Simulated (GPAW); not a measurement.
A calculation with GPAW 26.7.0 of TaC (ASE script, structure typed inline):

File run.py:

```python
from ase import Atoms
from ase.dft.bandgap import bandgap
from ase.io import write
from ase.units import Bohr, GPa
from gpaw import GPAW, PW
from gpaw.elf import elf_from_dft_calculation

atoms = Atoms(['Ta', 'C'],
              cell=[[3.0515183372, 0.0, 0.0],
                    [-1.5257591686, 2.6426924001, 0.0],
                    [0.0, 0.0, 2.87834]],
              scaled_positions=[[0.66667, 0.33333, 0.0],
                                [0.3333366667, 0.6666633333, 0.5]],
              pbc=True)

calc = GPAW(mode=PW(800),
            xc='PBE',
            kpts={'size': (10, 10, 9), 'gamma': True},
            occupations={'name': 'fermi-dirac', 'width': 0.05},
            nbands=19,
            convergence={'density': 1e-05, 'energy': 1e-05},
            maxiter=150,
            txt='gpaw.txt')
atoms.calc = calc
energy = atoms.get_potential_energy()
forces = atoms.get_forces()
stress = atoms.get_stress()
calc.write('gs.gpw')
write('result.traj', atoms)
print(f'Energy: {energy:.6f} eV')
print('Forces (eV/A):')
print(forces.round(4))
print('Stress (GPa):', (stress / GPa).round(3))
print('Fermi level:', round(calc.get_fermi_level(), 4), 'eV')
print(f'Gap: {bandgap(calc)[0]:.4f} eV, direct: {bandgap(calc, direct=True)[0]:.4f} eV')

# fields on the real-space grid
write('density.cube', atoms, data=calc.get_pseudo_density() * Bohr**3)
write('potential.cube', atoms, data=calc.get_electrostatic_potential())
write('elf.cube', atoms, data=elf_from_dft_calculation(calc).data)
```

Potentials or basis: GPAW PAW data sets (gpaw-data 1.2.1), pw.

Launch:

```console
$ OMP_NUM_THREADS=1 python run.py
```

The cell was built by a generator and needn't be a form met in nature.

Problem. Write the same calculation in another form: cli, Cartesian positions.

Solution. As run:

Contents of TaC.xyz:

```xyz
2
Lattice="3.0515183372 0.0000000000 0.0000000000 -1.5257591686 2.6426924001 0.0000000000 0.0000000000 0.0000000000 2.8783400000" Properties=species:S:1:pos:R:3 pbc="T T T"
Ta     1.5257744262      0.8808886577      0.0000000000
C      0.0000152577      1.7617861243      1.4391700000
```

Potentials or basis: GPAW PAW data sets (gpaw-data 1.2.1), pw.

Run with:

```bash
$ OMP_NUM_THREADS=1 gpaw run TaC.xyz -p 'mode=PW(800),xc=PBE,kpts={size:(10,10,9),gamma:True},occupations={name:fermi-dirac,width:0.05},nbands=19,convergence={density:1e-05,energy:1e-05},maxiter=150,txt=gpaw.txt' --properties efs -w gs.gpw
```

Both were run:

|  | ASE script, structure typed inline | cli, Cartesian positions |
| --- | --- | --- |
| Pressure | 0.5 GPa | 0.5 GPa |
| Band gap on the k mesh | none (metal or under the smearing width) | none (metal or under the smearing width) |

Keys that steer only the numerical path or the files written may differ.

Of two timed runs behind this (PBE single point; inputs of 2 atoms), the shorter took 48 s of wall time and the longer 49 s, on one thread of Arm Neoverse V1. The hosts were shared, so the times are rough.
